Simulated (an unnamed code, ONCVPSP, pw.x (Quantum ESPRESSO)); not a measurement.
Ra: does the ONCV potential hold in the solid?

ONCVPSP 4.0.1.1 (patched build) input, shortened (lines: element, Z, core and valence counts, functional; n l f; lmax; l rc ep ncon nbas qcut; lloc lpopt rc5 dvloc0; l nproj debl; icmod fcfact rcfact), PBE, scalar-relativistic:

```
  Ra 88.00   13    3        4      upf
    1    0    2.00
    2    0    2.00
    2    1    6.00
    3    0    2.00
    3    1    6.00
    3    2   10.00
    4    0    2.00
    4    1    6.00
    4    2   10.00
    4    3   14.00
    5    0    2.00
    5    1    6.00
    5    2   10.00
    6    0    2.00
    6    1    6.00
    7    0    1.50
    3
    0    3.15    0.00    4    8    3.80
    1    3.00    0.00    5    8    4.80
    2    2.90    0.33    4    7    3.10
    3    2.50    0.12    3    8    4.30
    4    5    1.90    0.00
    0    2    2.10
    1    1    4.00
    2    2    1.90
    3    3    1.50
    3    4.75    1.45
```

In the d channel the program set the typed energies aside and used 0.050, 1.950 Ha.

Crystal test: bcc Ra in pw.x 7.5, no spin, 9³ k-points, Fermi–Dirac smearing 0.01 Ry, cutoffs 50/200 Ry. The reference is all-electron LAPW (unnamed code) with the same functional, mesh and smearing; V0 and B0 come from Birch–Murnaghan fits to the pressures at five volumes. Errors are pseudo minus all-electron; Δ is the rms difference of the E(V) curves that follow from these fits, minima aligned, over ±6 % about the mean V0. Mesh and smearing are coarse, so the numbers serve the comparison and aren't converged zero-temperature values; the lattice is a test structure that the element need not adopt.

All-electron: a0 = 5.221 Å (V0 = 71.15 Å³/atom), B0 = 7.5 GPa.

Problem. How far does the potential miss the all-electron equation of state?

Solution. mean pressure error (GPa): -0.05; a0 (Å): 5.210; a0 error (%): -0.21; B0 error (%): +1.4; Δ (meV/atom): 0.7. The generator flags a localised state at positive energy (s at 22 eV).

| V (Å³/atom) | P all-electron (GPa) | P pseudo (GPa) |
| --- | --- | --- |
| 64.820 | 0.81 | 0.77 |
| 66.526 | 0.56 | 0.52 |
| 68.232 | 0.34 | 0.29 |
| 69.938 | 0.13 | 0.08 |
| 71.644 | -0.05 | -0.10 |

Problem. At the middle volume, how do free energy and pressure move when the wave cutoff is lowered (ecutrho kept at four times it)?

Solution.

```tsv
cutoff (Ry)	shift of F (meV/atom)	shift of P (GPa)
22	+3.2	-0.05
30	+0.9	-0.00
40	+0.4	-0.00
```

The run at the middle volume (35 k-points, 8 iterations) took about 37 s on one core of a shared host (Neoverse-N1, 64 threads, 124 GiB, load 58).
